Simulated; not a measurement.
## Structure optimisation: bismuth, beta-Sn type

The calculation used DFT, BLYP, plane waves (420 eV) with PAW, scalar-relativistic. (PAW data from PBE, frozen cores regenerated.)

k-point mesh 11×11×7, Fermi-Dirac smearing 0.1 eV, no spin polarisation. Cell and atoms relax.

Starting structure:

```yaml
crystal:
  lattice:
    - [-3.1286360644, 3.1286360644, 1.7082352912]
    - [3.1286360644, -3.1286360644, 1.7082352912]
    - [3.1286360644, 3.1286360644, -1.7082352912]
  atoms:
    - { symbol: Bi, position: [0.0, 0.0, 0.0] }
    - { symbol: Bi, position: [0.75, 0.25, 0.5] }
hamiltonian:
  xc: blyp
  pseudopotentials:
    kind: paw
    paw:
      Bi: "pseudopotentials/Bi.paw"
basis:
  ecutwfc: 420
  fft_grid_basis: typed
kpoints:
  mp_grid: { grid: [11, 11, 7], shift: [0, 0, 0] }
magnetization:
  spin_polarized: false
scf:
  occupations: { method: fermi_dirac, width: 0.1 }
relax:
  max_steps: 60
  f_tol: 0.01
  cell: {}
```

Task: What cell does the relaxation end in?

Result: C2/c with a = 3.462 Å, b = 9.228 Å, c = 4.885 Å, β = 109.78°; 36.71 Å³ per atom against 33.44 at the start (9.8 %).

The cell has left the beta-Sn structure type; it ends in C2/c.

Task: How much energy does the relaxation gain?

Result: 45.1 meV per atom.

The k-point mesh keeps fewer symmetry operations than the starting structure has, so the cell can leave it.

Time and hardware: the BLYP relaxation behind this (2 atoms in its input) needed 53 s of wall time on 2 threads of Arm Neoverse V1. The host was shared with other jobs. The program was a development build.
